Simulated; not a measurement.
**Structure search for Cd2TeSe5**

Theory: DFT PBE, scalar-relativistic, plane waves, PAW. All cells share a 420 eV cutoff and Γ-centred k meshes spaced at most about 0.3 Å⁻¹ (about 0.25 or finer for metals, 2π included). No spin polarisation.

The zero of energy is the elements' standard structures at the same level; no fitted shifts are applied.

These are static total energies at zero pressure. Larger cells and other orderings weren't all tried, so the list isn't exhaustive. Weakly bound directions are ill-defined at this level, which has no dispersion term (Cmm2, Pmm2), and this can change margins and order among such cells. These runs have no spin–orbit coupling, which can matter for Te. Kohn–Sham gaps at this level usually fall short of measured ones. The missing spin–orbit coupling can work the other way here. The reference forms of Se and Te are held partly by dispersion forces, which this level lacks.

Invented guesses were relaxed alike, and ends that match in structure were merged. ΔE counts from the first row. Coordination counts Se atoms around Cd and Te (those within 1.25 times the shortest such distance or 1.15 times the sum of covalent radii; a plus sign parts nearer from farther groups).

```tsv
#	reached from	type and space group	atoms	Å³/atom	coordination	ΔE (meV/atom)	gap on mesh (eV)
1	Li2BiF5 type (I4/m)	I4/m (No. 87)	8	25.8	Cd 4, Te 4+2	0	0.00
2	a cell proposed by chemical analogy	Cmm2 (No. 35)	8	29.0	Cd 4, Te 2+2	23	0.00
3	Na5LiN2 type (C2), changed on relaxing	C2/m (No. 12)	8	24.7	Cd 5, Te 4	40	0.00
4	a cell proposed by chemical analogy	Pmm2 (No. 25)	8	36.4	Cd 4, Te 2	93	0.23
```

The lowest: Space group I4/m (No. 87), tetragonal, a = 7.700 Å, c = 6.965 Å. Around Cd lie 4 Se at 2.72 Å; Te has 4 Se at 2.85 Å and 2 Se at 3.48 Å; Se on a site of symmetry m has 2 Cd at 2.72 Å, 1 Se at 2.74 Å and 1 Te at 2.85 Å; Se on a site of symmetry 4/m is surrounded by 4 Se at 2.74 Å. Its energy over the elements is −0.19 eV/atom. Whether it is stable depends on the other phases of the system, which aren't compared here. An observed structure of this formula, if there is one, may be missing.

```cif
data_structure
_symmetry_space_group_name_H-M 'I4/m'
_symmetry_Int_Tables_number 87
_cell_length_a 7.7005
_cell_length_b 7.7005
_cell_length_c 6.9649
_cell_angle_alpha 90.000
_cell_angle_beta 90.000
_cell_angle_gamma 90.000
_cell_volume 413.00
loop_
_atom_site_label
_atom_site_type_symbol
_atom_site_symmetry_multiplicity
_atom_site_Wyckoff_symbol
_atom_site_fract_x
_atom_site_fract_y
_atom_site_fract_z
_atom_site_occupancy
Cd1 Cd 4 d 0.50000 0.00000 0.25000 1
Te1 Te 2 a 0.00000 0.00000 0.00000 1
Se1 Se 8 h 0.68671 0.19685 0.00000 1
Se2 Se 2 b 0.00000 0.00000 0.50000 1
```

The second: Space group Cmm2 (No. 35), orthorhombic, a = 9.696 Å, b = 10.286 Å, c = 4.654 Å. Cd has 4 Se at 2.78 Å; Te has 2 Se at 2.63 Å and 2 Se at 2.97 Å; Se on a site of symmetry mm2 has 2 Se at 2.48 Å and 2 Se at 3.06 Å; Se on a site of symmetry m is surrounded by 1 Se at 2.48 Å, 2 Cd at 2.78 Å and 1 Te at 2.97 Å; 1 more site not described. Counting Se atoms around Cd and Te, the first has Cd 4, Te 4+2 and the second has Cd 4, Te 2+2. The second holds Se–Se units of three or more atoms (shortest 2.48 Å); in the first the shortest Se–Se distance is 2.74 Å, near bonding range too. Cells relaxed within their symmetry can be saddle points. Some types were kept out of the candidates beforehand, so the set may lack a known form.
